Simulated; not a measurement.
# zigzag silicene nanoribbon (N = 4, bare edges): bands by functional and under strain, part 2 of 4

Aim: is the zigzag silicene nanoribbon (N = 4, bare edges) a metal or a semiconductor?

DFT PBE, plane waves, PAW; relaxation of a wire's period (the session's first sound run).

So far. Step 2 (The relaxed wire): The cell's length comes to 3.836 Å with an absolute moment of 1.47 μB a cell.

## 3. The perfect wire

This step: DFT PBE, plane waves, PAW; channels and complex bands of a perfect wire.

At the relaxed period the Bloch states of the perfect wire are found at each energy: those that move forward count the open channels, and those that decay describe how a disturbance dies away inside the wire itself. An energy step of 0.035 eV is under the 0.039 eV that the program asks for its thermal average at 300 K.

The input, input.yaml:

```yaml
crystal:
  lattice:
    - [18.25, 0.0, 0.0]
    - [0.0, 7.45, 0.0]
    - [0.0, 0.0, 3.8364850368]
  atoms:
    - { symbol: Si, position: [0.192196931, 0.545465159, 0.0], spin: 0.12 }
    - { symbol: Si, position: [0.438877062, 0.471349392, 0.0] }
    - { symbol: Si, position: [0.561122924, 0.528651245, 0.0] }
    - { symbol: Si, position: [0.807803017, 0.454534034, 0.0], spin: -0.12 }
    - { symbol: Si, position: [0.250870814, 0.450911654, 0.5] }
    - { symbol: Si, position: [0.374268629, 0.500805407, 0.5] }
    - { symbol: Si, position: [0.625731356, 0.499195212, 0.5] }
    - { symbol: Si, position: [0.749129266, 0.549087898, 0.5] }
magnetization:
  spin_polarized: true
kpoints:
  mp_grid: { grid: [1, 1, 21] }
  band_path: { path: ["Γ", Z], npoints: 50 }
scf:
  occupations: { method: fermi_dirac, width: 0.05 }
hamiltonian:
  xc: pbe
output:
  transmission:
    e_range: [-2, 2]
    de: 0.035
    kmesh: [1, 1]
    reduced_basis: true
    leads: [[0, 0]]
  dos: { e_range: [-5, 4] }
  write_potential: true
  write_density: true
  volumetric_format: npy
  elf: true
```

Command:

```console
$ dft run input.yaml --threads 8 --pin off --max-ram 16384MiB --backend cpu --events-out ev --progress --plain --runs-dir out
```

Numbers of over 12 decimals in the logs are rounded to 6 here.

Log:

```text
[...]
Crystal: 8 atoms, lattice volume = 521.618 Å³
Basis set: ecut = 420 eV, 10205 PW (Γ)
Bands: 25, of which v1, the nominal top of the filled ones, is band 16 counted from 1 (15 counted from 0)
Symmetry: 2 space group operations
[...]
k-points: 11 of 21
[...]
Starting moments: Σ|m| = 0.24 μB on 2 of 8 sites
[...]
SCF iter   1: F=—  HF=-5079.921294 eV  |F-HF|=—  |Δ(HF+E_count)|=         —  Δρ=1.23e-2 (↑1.23e-2 ↓1.23e-2)  dr2=4.40e0  dr2_m=1.06e-3  M=0.000 μB ∫|m|=0.223 μB  β_m=0.30  ethr=3.10e-3  ⟨swp⟩=9.9  Hψ=3938  notcnv=0  defer=4
[...]
spin=Collinear: LDOS preconditioning applied to the charge; magnetization (m = ρ↑ − ρ↓) channel mixes plain (no charge-response kernel on spin).
SCF iter   2: F=—  HF=-5079.210746 eV  |F-HF|=—  |Δ(HF+E_count)|=   7.11e-1  Δρ=8.38e-3 (↑8.38e-3 ↓8.38e-3)  dr2=2.32e0  dr2_m=8.44e-4  M=0.000 μB ∫|m|=0.261 μB  β_m=0.30  ethr=3.10e-3  ⟨swp⟩=2.2  Hψ=964  notcnv=0  defer=18
spin-set hold released at iteration 2 (site moments show no strong build): the magnetisation degrees of freedom join the quasi-Newton model from the next iteration; the mixer history was kept
SCF iter   3: F=—  HF=-5078.544339 eV  |F-HF|=—  |Δ(HF+E_count)|=   6.66e-1  Δρ=2.15e-3 (↑2.15e-3 ↓2.15e-3)  dr2=3.27e-1  dr2_m=8.94e-4  M=0.000 μB ∫|m|=0.311 μB  β_m=0.30  ethr=3.10e-3  ⟨swp⟩=3.3  Hψ=1318  notcnv=0  defer=28
[...]
SCF iter  18: F=-5078.593157 eV  HF=-5078.593157 eV  |F-HF|=2.06e-10  |Δ(HF+E_count)|=   1.62e-9  Δρ=1.36e-7 (↑1.36e-7 ↓1.36e-7)  dr2=7.05e-11  dr2_m=8.12e-11  M=0.000 μB ∫|m|=1.460 μB  ethr=5.43e-12  ⟨swp⟩=3.0  Hψ=1310  notcnv=0
SCF 1 converged in 18 iterations: F = -5078.593157 eV  dr2 = 7.05e-11
[...]
at 1 of the mixer's solves, the last at iteration 7, it left a direction of its history that read negative out of its fit and stepped the other way along it
transmission: 10 of 60 steps passed
transmission: 15 of 60 steps passed
[...]
transmission: 60 of 60 steps passed
WARN: The output density's exchange-correlation potential varies sharply where the density is thin. Do not read a vacuum level from v_tot or v_xc, or from such a field of the output density. On a cell that repeats whose density bears no net charge and no dipole along the vacuum's axis use v_es (v_loc + v_h of the components); under efield.dipole_correction with no amplitude use v_es + v_field, which holds any externa [...]
NSCF: frozen V_eff on 51 k-points
Second SCF, for the conductance: iteration 1, dr2 1.216e-5 eV
Second SCF, for the conductance: iteration 2, dr2 2.622e-6 eV
Second SCF, for the conductance: iteration 3, dr2 1.277e-6 eV
Second SCF, for the conductance: iteration 4, dr2 1.227e-7 eV
Second SCF, for the conductance: iteration 5, dr2 5.931e-8 eV
Second SCF, for the conductance: iteration 6, dr2 6.315e-9 eV
Second SCF, for the conductance: iteration 7, dr2 2.548e-8 eV
Second SCF, for the conductance: iteration 8, dr2 3.114e-8 eV
Second SCF, for the conductance: iteration 9, dr2 4.135e-9 eV
Second SCF, for the conductance: iteration 10, dr2 2.809e-10 eV
transmission: 10 of 60 steps passed
transmission: 15 of 60 steps passed
[...]
transmission: 60 of 60 steps passed
SCF converged after 18 iterations
Magnetization: 0.0000 μB (16.0000 up, 16.0000 down)
Absolute magnetization: 1.4700 μB (∫|ρ↑−ρ↓|, with the PAW one-centre terms)
[...]
Per-site moments (μB) at R_I (Å): [(0.118896, 0.951658), (0.024271, 0.933208), (-0.024271, 0.933208), (-0.118896, 0.951658), (0.037977, 0.941523), (0.0076547, 0.933208), (-0.00765471, 0.933208), (-0.037977, 0.941523)]
Free energy (F): -5078.593157 eV
[...]
Internal energy: -5078.587092 eV  (E = F + TS)
E sigma→0 (E₀):  -5078.590124 eV
Entropy (-TS):   -0.006065 eV (-0.758 meV/atom)
Fermi energy:    -1.436685 eV
[...]
--- Band table (eV; the first three rows and the last of 22) ---
  k-point 0 ↑: bands = [... 12 lower, -2.5848, -2.4251, -2.3508, -1.9154, -1.1440, 0.0089, 0.2327, 0.6779, ... 5 higher]
  k-point 1 ↑: bands = [... 12 lower, -2.7058, -2.5349, -2.4006, -1.8594, -1.1450, 0.0226, 0.4161, 0.7461, ... 5 higher]
  k-point 2 ↑: bands = [... 12 lower, -2.9643, -2.8354, -2.3457, -1.7977, -1.1570, 0.0367, 0.7316, 0.9112, ... 5 higher]
  k-point 10 ↓: bands = [... 12 lower, -2.2573, -2.1577, -2.0052, -1.9255, -0.9429, -0.6303, -0.2913, -0.2482, ... 5 higher]
--- Transmission ---
  basis      : 1201 plane waves across, 5 finite elements along
  points     : 1, standing for a mesh of 1 x 1
  filling    : by a second SCF (10 iterations) under fermi_dirac of width 0.025852 eV on a mesh of 1 x 1 x 45, whose Fermi level is -1.429762 eV
  energies   : 115 from -2.000000 to 1.990000 eV about the Fermi level, 0.035000 eV apart; the leads are filled to 0.000000 eV, and channels, transmission and decay are at -0.005000 eV
  crystal 0  : Si8, at the sites [0, 0], period 3.8365 Å: whole cells are its period
    offset         : up to 0.0000 Å between an atom of the period and one for which it stands
    filled         : 0.1 meV over the level at which it is neutral
    channels       : 0.000000e0 up, 0.000000e0 down
    conductance    : 1.2296e11 S/m² at 300 K; may be off by some 0.5 % by where its bands' edges are placed, 0.1 % from the distance to neutral
    slowest decay  : 0.1096 /Å at (0.0000, 0.0000)
```

It took 12 min on 8 threads of Intel Xeon Platinum 8375C at 2.90GHz (Ice Lake), shared host; peak memory 3.2 GiB.

Numbers from this step:

| Property | Result |
| --- | --- |
| energy at zero smearing | -5078.5901 eV |
| channels at the energy nearest the Fermi level, spin up | 0 |
| channels at the energy nearest the Fermi level, spin down | 0 |
| conductance of the lead as this run defines it | 0.002158 G₀ |
| slowest decay in the lead at the energy nearest the Fermi level | 0.1096 Å⁻¹ |
| band gap | 0.387 eV |

Table of open channels of the lead by energy, zero at the Fermi level:

```
energy (eV)  spin up  spin down
     -2.000        3          3
     -1.790        5          5
     -1.615        3          3
     -1.405        5          5
     -1.195        5          5
     -0.985        2          2
     -0.810        3          3
     -0.600        2          2
     -0.390        2          2
     -0.215        2          2
     -0.005        0          0
      0.205        2          2
      0.415        1          1
      0.590        0          0
      0.800        2          2
      1.010        3          3
      1.185        4          4
      1.395        4          4
      1.605        3          3
      1.815        4          4
```

Spin up; the slowest values at each energy, most degenerate partners merged, listed up to 1.5 1/Å. Table of Im kz of the slowest decaying states by energy, zero at the Fermi level:

```
energy (eV)  decay 1 (Å⁻¹)  decay 2 (Å⁻¹)  decay 3 (Å⁻¹)  decay 4 (Å⁻¹)
    -2.0000        0.00981         0.0768          0.207          0.217
    -1.7550          0.118          0.172          0.220          0.233
    -1.5100         0.0530         0.0876          0.141          0.207
    -1.2650          0.124          0.153          0.171          0.238
    -0.9850        0.00951         0.0228         0.0920          0.147
    -0.7400         0.0614         0.0708          0.127          0.143
    -0.4950         0.0226         0.0543          0.118          0.150
    -0.2500          0.142          0.144          0.162          0.165
    -0.0050          0.110          0.128          0.162          0.172
     0.2400          0.117          0.136          0.173          0.176
     0.4850          0.120          0.169          0.171          0.177
     0.7650         0.0568          0.155          0.165          0.183
     1.0100         0.0419          0.135          0.154          0.179
     1.2550          0.110          0.132          0.170          0.178
     1.5000         0.0712          0.123          0.152          0.153
     1.7450          0.108          0.113          0.145          0.164
```

Spin down; the slowest values at each energy, most degenerate partners merged, listed up to 1.5 1/Å. The Im kz of the slowest decaying states by energy, zero at the Fermi level:

```
energy (eV)  decay 1 (Å⁻¹)  decay 2 (Å⁻¹)  decay 3 (Å⁻¹)  decay 4 (Å⁻¹)
     -2.000        0.00981         0.0768          0.207          0.217
     -1.790          0.114          0.207          0.221          0.230
     -1.615         0.0610         0.0752          0.133          0.215
     -1.405          0.106          0.148          0.195          0.243
     -1.195          0.131          0.153          0.153          0.233
     -0.985        0.00951         0.0228         0.0920          0.147
     -0.810         0.0513         0.0923          0.118          0.144
     -0.600         0.0290         0.0638          0.113          0.141
     -0.390         0.0909          0.108          0.157          0.162
     -0.215          0.134          0.151          0.162          0.166
     -0.005          0.110          0.128          0.162          0.172
      0.205          0.120          0.147          0.173          0.177
      0.415         0.0832          0.162          0.172          0.183
      0.590         0.0434         0.0980          0.168          0.169
      0.800         0.0453          0.153          0.164          0.183
      1.010         0.0418          0.135          0.154          0.179
      1.185          0.118          0.140          0.173          0.181
      1.395         0.0900         0.0937          0.163          0.166
      1.605         0.0430          0.136          0.137          0.156
      1.815         0.0891          0.101          0.139          0.158
```

The electronic bands at the labelled points (eV, zero at the Fermi level):

```
  point  up 14  up 15  up 16  up 17  down 14  down 15  down 16  down 17
      Γ  -0.99  -0.91  -0.48   0.29    -0.99    -0.91    -0.48     0.29
halfway  -1.15  -0.71  -0.29   0.21    -1.15    -0.71    -0.29     0.21
      Z  -0.67  -0.64  -0.54   0.50    -0.67    -0.64    -0.54     0.50
```

Spin density in the ca plane at fractional y = 0.451, with atoms of Si within 0.2 Å of it.

Values in e/Å³, 24 rows by 14 columns, each cell a mean:
```
 0.00  0.00  0.00  0.00  0.00  0.00  0.00  0.00  0.00  0.00  0.00  0.00  0.00  0.00
-0.01 -0.01  0.00  0.00  0.00  0.00  0.00  0.00  0.00  0.00  0.00  0.00  0.00 -0.01
-0.04 -0.04 -0.03 -0.02 -0.01  0.00  0.00  0.00  0.00 -0.01 -0.01 -0.02 -0.03 -0.04
-0.10 -0.09 -0.06 -0.03 -0.01 -0.01  0.00  0.00  0.00 -0.01 -0.02 -0.04 -0.07 -0.09
-0.01 -0.01 -0.01  0.00  0.00  0.00  0.00  0.00  0.00  0.00  0.00  0.00 -0.01 -0.01
-0.05 -0.04 -0.04 -0.03 -0.03 -0.03 -0.03 -0.03 -0.03 -0.03 -0.03 -0.03 -0.04 -0.04
-0.02 -0.02 -0.02 -0.02 -0.02 -0.01 -0.01  0.00 -0.01 -0.01 -0.02 -0.02 -0.02 -0.02
 0.00  0.00  0.00  0.00  0.00  0.00  0.00  0.00  0.00  0.00  0.00  0.00  0.00  0.00
 0.00  0.00  0.00  0.00  0.00  0.00  0.00  0.00  0.00  0.00  0.00  0.00  0.00  0.00
-0.01 -0.01  0.00  0.00  0.00  0.00  0.00  0.00  0.00  0.00  0.00  0.00  0.00 -0.01
-0.01 -0.01 -0.01  0.00  0.00  0.00  0.00  0.00  0.00  0.00  0.00 -0.01 -0.01 -0.01
 0.00  0.00  0.00  0.00  0.00  0.00  0.00  0.00  0.00  0.00  0.00  0.00  0.00  0.00
 0.00  0.00  0.00  0.00  0.00  0.00  0.00  0.00  0.00  0.00  0.00  0.00  0.00  0.00
 0.00  0.00  0.01  0.01  0.01  0.01  0.00  0.00  0.00  0.01  0.01  0.01  0.01  0.00
 0.00  0.00  0.00  0.00  0.00  0.00  0.00  0.00  0.00  0.00  0.00  0.00  0.00  0.00
 0.00  0.00  0.00  0.00  0.00  0.01  0.02  0.02  0.02  0.01  0.00  0.00  0.00  0.00
 0.00  0.00  0.00  0.00  0.00  0.01  0.02  0.02  0.02  0.01  0.00  0.00  0.00  0.00
 0.01  0.01  0.01  0.01  0.01  0.00  0.00  0.00  0.00  0.00  0.01  0.01  0.01  0.01
 0.00  0.00  0.00  0.00  0.00  0.00  0.00  0.00  0.00  0.00  0.00  0.00  0.00  0.00
 0.05  0.04  0.02  0.01  0.00  0.00  0.00  0.00  0.00  0.00  0.00  0.01  0.03  0.04
 0.07  0.06  0.04  0.03  0.01  0.01  0.00  0.00  0.00  0.01  0.02  0.03  0.05  0.07
 0.02  0.02  0.01  0.01  0.01  0.00  0.00  0.00  0.00  0.00  0.01  0.01  0.01  0.02
 0.00  0.00  0.00  0.00  0.00  0.00  0.00  0.00  0.00  0.00  0.00  0.00  0.00  0.00
 0.00  0.00  0.00  0.00  0.00  0.00  0.00  0.00  0.00  0.00  0.00  0.00  0.00  0.00
```
Columns run along c (3.8 Å), rows up along a (18.2 Å). Atoms in or near the plane, at fractional coordinates: Si at (0.00, 0.44), Si at (0.00, 0.81), Si at (0.50, 0.25).

Electrostatic potential energy in the ca plane at fractional y = 0.451, with atoms of Si within 0.2 Å of it. With pseudopotentials it is smooth inside the atoms' cores, unlike the true potential.

Ten even steps from '0' (-56 eV) to '9' (3 eV), each cell a mean:
```
99999999999999
99999999999999
99999999999999
45789999999865
00378999988610
45788766678865
99998776789999
99999887889999
99987411257899
67887533468877
24688998998753
77899999999887
34689999998754
00378888888620
66787421257876
99987533368999
99998877789999
99986200037899
77887422257887
56789988899875
88999999999998
99999999999999
99999999999999
99999999999999
```
Columns run along c (3.8 Å; values clipped at the 3rd and 97th percentile), rows up along a (18.2 Å). Atoms in or near the plane, at fractional coordinates: Si at (0.00, 0.44), Si at (0.00, 0.81), Si at (0.50, 0.25).

Valence density in the ca plane at fractional y = 0.451, with atoms of Si within 0.2 Å of it. It is the smooth field of the valence electrons, not physical close to the nuclei.

Values in e/Å³, 24 rows by 14 columns, each cell a mean:
```
0.00 0.00 0.00 0.00 0.00 0.00 0.00 0.00 0.00 0.00 0.00 0.00 0.00 0.00
0.01 0.01 0.01 0.01 0.00 0.00 0.00 0.00 0.00 0.00 0.01 0.01 0.01 0.01
0.10 0.09 0.07 0.05 0.03 0.02 0.01 0.01 0.01 0.02 0.03 0.05 0.08 0.10
0.33 0.33 0.29 0.21 0.13 0.08 0.05 0.05 0.06 0.09 0.16 0.24 0.31 0.33
0.11 0.21 0.40 0.43 0.34 0.25 0.20 0.18 0.20 0.27 0.37 0.44 0.34 0.18
0.28 0.33 0.40 0.42 0.41 0.38 0.34 0.31 0.35 0.39 0.42 0.42 0.38 0.31
0.10 0.11 0.14 0.18 0.24 0.30 0.33 0.34 0.32 0.28 0.22 0.17 0.13 0.11
0.04 0.05 0.07 0.12 0.20 0.31 0.38 0.41 0.37 0.27 0.18 0.11 0.06 0.04
0.11 0.12 0.17 0.24 0.32 0.34 0.29 0.27 0.31 0.35 0.30 0.22 0.15 0.12
0.30 0.33 0.39 0.43 0.46 0.42 0.33 0.29 0.36 0.44 0.45 0.42 0.37 0.32
0.31 0.34 0.36 0.32 0.26 0.21 0.18 0.17 0.18 0.22 0.28 0.34 0.36 0.33
0.47 0.42 0.30 0.19 0.12 0.07 0.05 0.04 0.05 0.08 0.13 0.22 0.34 0.44
0.41 0.39 0.34 0.25 0.16 0.10 0.07 0.06 0.07 0.11 0.18 0.28 0.36 0.40
0.15 0.25 0.43 0.47 0.40 0.31 0.26 0.24 0.27 0.34 0.43 0.47 0.37 0.21
0.29 0.33 0.41 0.47 0.50 0.43 0.31 0.25 0.34 0.46 0.49 0.46 0.39 0.32
0.08 0.10 0.14 0.21 0.30 0.37 0.38 0.38 0.38 0.35 0.27 0.19 0.12 0.09
0.04 0.06 0.09 0.15 0.26 0.40 0.51 0.55 0.48 0.35 0.22 0.13 0.07 0.05
0.13 0.15 0.21 0.30 0.37 0.33 0.23 0.19 0.25 0.36 0.36 0.27 0.19 0.15
0.30 0.34 0.41 0.47 0.50 0.43 0.31 0.25 0.33 0.47 0.50 0.45 0.38 0.33
0.28 0.30 0.31 0.29 0.25 0.21 0.19 0.18 0.19 0.22 0.26 0.30 0.32 0.30
0.17 0.16 0.13 0.09 0.06 0.04 0.03 0.03 0.04 0.05 0.07 0.10 0.14 0.16
0.03 0.03 0.02 0.02 0.01 0.01 0.01 0.01 0.01 0.01 0.01 0.02 0.03 0.03
0.00 0.00 0.00 0.00 0.00 0.00 0.00 0.00 0.00 0.00 0.00 0.00 0.00 0.00
0.00 0.00 0.00 0.00 0.00 0.00 0.00 0.00 0.00 0.00 0.00 0.00 0.00 0.00
```
Columns run along c (3.8 Å), rows up along a (18.2 Å). Atoms in or near the plane, at fractional coordinates: Si at (0.00, 0.44), Si at (0.00, 0.81), Si at (0.50, 0.25).

By hand: the program gives 1.2296 × 10^11 S/m² over the cell's cross-section of 135.96 Å² = 1.360 × 10^-18 m², so one cell conducts 1.672 × 10^-7 S. Divided by G0 = 2e²/h = 7.748 × 10^-5 S this is 0.00216 G0, a resistance of 5982 kΩ.

At the computed energy nearest the Fermi level there are 0 spin-up and 0 spin-down channels, and the thermal average gives 0.00216 G₀; the gap is 0.39 eV.

## 4. Levels at the same atoms, level LDA, cutoff 420 eV

This step: DFT LDA, plane waves, PAW; bands of a perfect wire at the PBE geometry.

The atoms stay at the PBE geometry and the functional changes. At fixed atoms LDA and the gradient-corrected functionals usually give like bands; this run checks that. Against the first PBE run of this kind, the mesh along the wire has 16 points against 21.

input.yaml, the sections that differ from step 3:

```yaml
kpoints:
  mp_grid: { grid: [1, 1, 16] }
  band_path: { path: ["Γ", Z], npoints: 50 }
hamiltonian:
  xc: lda
# crystal, magnetization, scf: as in step 3
# output: removed
```

Log:

```text
[...]
Crystal: 8 atoms, lattice volume = 521.618 Å³
Basis set: ecut = 420 eV, 10205 PW (Γ)
Bands: 25, of which v1, the nominal top of the filled ones, is band 16 counted from 1 (15 counted from 0)
Symmetry: 2 space group operations
[...]
k-points: 9 of 16
[...]
Starting moments: Σ|m| = 0.24 μB on 2 of 8 sites
[...]
SCF iter   1: F=—  HF=-4861.640403 eV  |F-HF|=—  |Δ(HF+E_count)|=         —  Δρ=1.24e-2 (↑1.24e-2 ↓1.24e-2)  dr2=4.64e0  dr2_m=1.07e-3  M=0.000 μB ∫|m|=0.194 μB  β_m=0.30  ethr=3.10e-3  ⟨swp⟩=10.2  Hψ=3298  notcnv=0  defer=2
[...]
SCF iter  19: F=-4860.010933 eV  HF=-4860.010933 eV  |F-HF|=1.36e-11  |Δ(HF+E_count)|=  4.66e-10  Δρ=5.94e-8 (↑5.50e-8 ↓5.94e-8)  dr2=1.57e-11  dr2_m=1.44e-11  M=0.000 μB ∫|m|=0.925 μB  ethr=1.00e-12  ⟨swp⟩=3.0  Hψ=905  notcnv=0
SCF 1 converged in 19 iterations: F = -4860.010933 eV  dr2 = 1.57e-11
[...]
SCF converged after 19 iterations
Magnetization: 0.0000 μB (16.0000 up, 16.0000 down)
Absolute magnetization: 0.9295 μB (∫|ρ↑−ρ↓|, with the PAW one-centre terms)
[...]
Per-site moments (μB) at R_I (Å): [(0.090595, 0.951658), (0.013708, 0.933208), (-0.013708, 0.933208), (-0.090595, 0.951658), (0.027381, 0.941523), (0.011861, 0.933208), (-0.011861, 0.933208), (-0.027381, 0.941523)]
Free energy (F): -4860.010933 eV
[...]
Internal energy: -4859.986179 eV  (E = F + TS)
E sigma→0 (E₀):  -4859.998556 eV
Entropy (-TS):   -0.024754 eV (-3.094 meV/atom)
Fermi energy:    -1.642569 eV
[...]
--- Band table (eV; the first three rows and the last of 18) ---
  k-point 0 ↑: bands = [... 12 lower, -2.7155, -2.5912, -2.4972, -2.0095, -1.3956, -0.1878, -0.0199, 0.4568, ... 5 higher]
  k-point 1 ↑: bands = [... 12 lower, -2.9182, -2.7873, -2.5519, -1.9137, -1.4107, -0.1645, 0.2926, 0.5697, ... 5 higher]
  k-point 2 ↑: bands = [... 12 lower, -3.2799, -3.0436, -2.4628, -1.8219, -1.4642, -0.1551, 0.5330, 0.9986, ... 5 higher]
  k-point 8 ↓: bands = [... 12 lower, -2.3159, -2.2679, -2.2459, -2.1487, -1.0709, -0.8925, -0.5221, -0.3020, ... 5 higher]
```

Elapsed: 11 s, on 8 threads; peak memory 1.4 GiB; 83 s of CPU time.

This step gave:

| Quantity | Value |
| --- | --- |
| energy at zero smearing | -4859.9986 eV |
| absolute moment | 0.9295 μB |
| band gap | 0.206 eV |

Electronic bands along the path, in eV, zero at the Fermi level:

```
  point  up 14  up 15  up 16  up 17  down 14  down 15  down 16  down 17
      Γ  -0.95  -0.85  -0.37   0.25    -0.95    -0.85    -0.37     0.25
halfway  -1.11  -0.62  -0.14   0.10    -1.11    -0.62    -0.14     0.10
      Z  -0.63  -0.60  -0.51   0.57    -0.63    -0.60    -0.51     0.57
```

The gap is 0.206 eV, against 0.387 eV under PBE at the relaxed period, with an absolute moment of 0.93 μB a cell.

[end of part 2 of 4]

[Logs are printed without paths, hosts, clocks, repeated set-up lines and the standing remarks that a program may print on its own settings, such as how far it seeks lower states.]

[Hosts, paths, dates, database ids (printed as entryN), source tags and the programs' standing remarks are cut or masked in the printed files.]
